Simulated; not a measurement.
Input

```yaml
crystal:
  lattice:
    - [-2.0542319216, 2.0542319216, 2.0542319216]
    - [2.0542319216, -2.0542319216, 2.0542319216]
    - [2.0542319216, 2.0542319216, -2.0542319216]
  atoms:
    - { symbol: Yb, position: [0.0, 0.0, 0.0] }
hamiltonian:
  xc: pbe
  pseudopotentials:
    kind: paw
    paw:
      Yb: "pseudopotentials/Yb.paw"
basis:
  ecutwfc: 420
  fft_grid_basis: typed
kpoints:
  mp_grid: { grid: [18, 18, 18], shift: [0, 0, 0] }
magnetization:
  spin_polarized: false
scf:
  occupations: { method: fermi_dirac, width: 0.1 }
output:
  write_density: true
  write_potential: true
  elf: true
  volumetric_format: npy
```

Output

```
Engine: dft, x86_64-unknown-linux-gnu
Pseudopotentials: kind: paw
Pseudopotential: Yb, paw, valence charge 24, recommended cutoff 420 eV (normal) 
Functional definition: PBE
  parameter kappa = 0.804
  parameter beta = 0.06672455060314922
  exchange = pbe_x(kappa = kappa, mu = beta*pi^2/3)
  correlation = pbe_c(beta = beta)
Crystal: 1 atoms, lattice volume = 34.674 Å³
Basis set: ecut = 420 eV, 675 PW (Γ)
Bands: 16, of which v1, the nominal top of the filled ones, is band 12 counted from 1 (11 counted from 0)
Symmetry: 48 space group operations
Space group: Im-3m (ITA 229), of the structure as read, at distance tolerance 3.3e-5 Å
k-points: 195 of 5832
Non-local potential: Yb, projectors of the file, l = 0: 3, l = 1: 2, l = 2: 2, l = 3: 3
PAW form: soft (Blöchl's): semilocal exchange-correlation on the pseudo side does not see the compensation charge
PAW one-centre angular grid: Yb, 590 points (default); XC on 64 Gauss nodes
Initial density: superposition of atomic densities (neutral atoms: chi_scale 0, normalization atom), corrected by the library's trained network
Initial wavefunctions: pseudopotential atomic-orbital guess
Functional: x = pbe(κ = 0.804, μ = 0.2195149727645171), c = pbe(β = 0.06672455060314922)
SCF iter   1: F=—  HF=-13795.072888 eV  |F-HF|=—  |Δ(HF+E_count)|=         —  Δρ=6.12e-3  dr2=1.07e-2  ethr=1.77e-3  ⟨swp⟩=5.4  Hψ=15425  notcnv=0
SCF iter   2: F=—  HF=-13795.067022 eV  |F-HF|=—  |Δ(HF+E_count)|=   5.87e-3  Δρ=2.59e-3  dr2=2.03e-3  ethr=4.46e-5  ⟨swp⟩=2.0  Hψ=6766  notcnv=0
SCF iter   3: F=—  HF=-13795.066089 eV  |F-HF|=—  |Δ(HF+E_count)|=   9.32e-4  Δρ=1.32e-3  dr2=6.21e-4  ethr=8.44e-6  ⟨swp⟩=1.0  Hψ=3128  notcnv=0
SCF iter   4: F=—  HF=-13795.065899 eV  |F-HF|=—  |Δ(HF+E_count)|=   1.91e-4  Δρ=1.93e-4  dr2=8.78e-6  ethr=2.59e-6  ⟨swp⟩=2.8  Hψ=5465  notcnv=0
SCF iter   5: F=—  HF=-13795.065915 eV  |F-HF|=—  |Δ(HF+E_count)|=   1.66e-5  Δρ=8.18e-5  dr2=2.10e-6  ethr=3.66e-8  ⟨swp⟩=2.3  Hψ=5590  notcnv=0
SCF iter   6: F=—  HF=-13795.065915 eV  |F-HF|=—  |Δ(HF+E_count)|=   6.14e-7  Δρ=2.73e-5  dr2=2.92e-7  ethr=8.74e-9  ⟨swp⟩=2.0  Hψ=4848  notcnv=0
SCF iter   7: F=—  HF=-13795.065915 eV  |F-HF|=—  |Δ(HF+E_count)|=   8.13e-8  Δρ=6.23e-6  dr2=1.42e-8  ethr=4.17e-10  ⟨swp⟩=4.5  Hψ=11920  notcnv=0
SCF iter   8: F=-13795.065915 eV  HF=-13795.065915 eV  |F-HF|=2.31e-10  |Δ(HF+E_count)|=   1.78e-8  Δρ=8.18e-7  dr2=1.27e-10  ethr=5.93e-11  ⟨swp⟩=3.8  Hψ=9138  notcnv=0
SCF 1 converged in 8 iterations: F = -13795.065915 eV  dr2 = 1.27e-10
SCF converged after 8 iterations
Free energy (F): -13795.065915 eV
Harris-Foulkes:  -13795.065915 eV  (|F-HF|=2.31e-10)
Internal energy: -13794.988936 eV  (E = F + TS)
E sigma→0 (E₀):  -13795.027425 eV
Entropy (-TS):   -0.076979 eV (-76.979 meV/atom)
Fermi energy:    11.107848 eV
--- Per-component energies (eV) ---
  E_band       = 7.965241
  E_kinetic    = 354.741636
  E_local      = -6206.630864  (includes V_loc(G=0)·N_el)
  E_nonlocal   = 548.346766
  E_hartree    = 2698.163053
  E_xc         = -163.339712
  E_vxc        = -203.375783  (∫ρ·V_xc dr)
  E_paw        = -7352.814733  (= ΣΔE_a)
  E_vpaw       = 118.557815  (= ΣTr[D̂ρ^β])
  E_aug_tail   = 0.000003  (compensation charges beyond the density's cutoff)
  E_ewald      = -3673.455083
  E_smearing   = -0.076979  (= −TS)
  E_closure    = -0.000000  (closes the sum)
  Σ components = -13795.065915   (vs F -13795.065915, Δ=0.00e0)
--- Band table (eV; the first three rows and the last of 195) ---
  k-point 0: bands = ["-40.5863", "-12.7611", "-12.7611", "-12.7611", "5.8606", "10.5103", "10.5103", "10.5103", "10.6436", "10.6436", "10.6436", "10.6726", "14.0348", "14.0348", "14.0348", "15.9910"]
  k-point 1: bands = ["-40.5857", "-12.7733", "-12.7649", "-12.7611", "5.9397", "10.5107", "10.5113", "10.5124", "10.6409", "10.6422", "10.6425", "10.6684", "13.9675", "13.9994", "14.1172", "15.8789"]
  k-point 2: bands = ["-40.5838", "-12.8082", "-12.7761", "-12.7611", "6.1729", "10.5119", "10.5138", "10.5188", "10.6334", "10.6370", "10.6388", "10.6597", "13.7835", "13.8559", "14.3613", "15.6644"]
  k-point 194: bands = ["-40.5481", "-13.0346", "-13.0346", "-13.0346", "10.4841", "10.4841", "10.5116", "10.5541", "10.5541", "10.5541", "10.6543", "10.6543", "10.6543", "16.4827", "16.4827", "16.4827"]
```

Launched by

```sh
dft run input.yaml --threads 1 --pin off --max-ram 3584MiB --backend cpu --events-out ev --progress --plain --runs-dir out
```

On 1 thread of Intel(R) Xeon(R) Platinum 8259CL CPU @ 2.50GHz (Skylake/Cascade Lake) (shared host) this took about 10 s of wall time and 10 s of CPU time.
